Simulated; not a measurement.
A generator proposed this cell of Ge.

```cif
data_structure
_symmetry_space_group_name_H-M 'Cmmm'
_symmetry_Int_Tables_number 65
_cell_length_a 4.9124
_cell_length_b 7.0243
_cell_length_c 3.5005
_cell_angle_alpha 90.000
_cell_angle_beta 90.000
_cell_angle_gamma 90.000
_cell_volume 120.79
loop_
_atom_site_label
_atom_site_type_symbol
_atom_site_symmetry_multiplicity
_atom_site_Wyckoff_symbol
_atom_site_fract_x
_atom_site_fract_y
_atom_site_fract_z
_atom_site_occupancy
Ge1 Ge 4 f 0.25000 0.25000 0.50000 1
Ge2 Ge 4 g 0.74883 0.00000 0.00000 1
```

All numbers below come from DFT PBE, scalar-relativistic, plane waves, PAW. Settings: cutoff 420 eV, Γ-centred mesh 4×4×6 on the computed 4-atom cell, Gaussian smearing of 0.10 eV; no spin polarisation.

Energies count from the standard state of Ge at the same level.

Task: Estimate its pressure, forces and energy as it stands.

Result: The pressure is 36.3 GPa (the mean over three directions, positive in compression), the largest force is 0.09 eV/Å, and the energy is +0.68 eV/atom against the standard state. The shortest distance is 2.44 Å.

Task: How much does it gain on relaxing, and where does it end?

Result: Relaxing gains about 0.43 eV/atom (the start's value is from the coarse mesh, so the gain is rough) in 13 ionic steps and ends at +0.24 eV/atom on the finer mesh. The symmetry goes from Cmmm (No. 65) to Pm-3m (No. 221), and the primitive cell from 4 to 1 atom. The end has the simple cubic type. The volume per atom grows by 31.9 %, from 15.1 to 19.9 Å³. The shortest distance goes from 2.44 Å (Ge–Ge) to 2.71 Å (Ge–Ge). Conventional cell: a = 2.711 Å. Ge has 6 Ge at 2.71 Å.

The last run used a 20×20×20 mesh for its 1-atom cell and Gaussian smearing of 0.10 eV. The relaxation can't lower the symmetry of the start. A structure relaxed within its symmetry needn't be a true minimum. Another cell of Ge relaxed alike, in R-3m, lies 236 meV/atom lower, so this cell isn't the stable form at this level.

Wall time of the runs, where recorded: PBE single point (4 atoms), 2.7 s; PBE cell relaxation (3 runs), 29 s to 5.3 min each. They ran on one thread of Arm Neoverse V2. Launch command: `dft run input.yaml --threads 1 --pin off --max-ram 2560MiB --backend cpu --events-out ev --progress --plain --runs-dir out`. The times give a sense of scale, and aren't a controlled comparison. The hosts were shared, and the program was a development build.
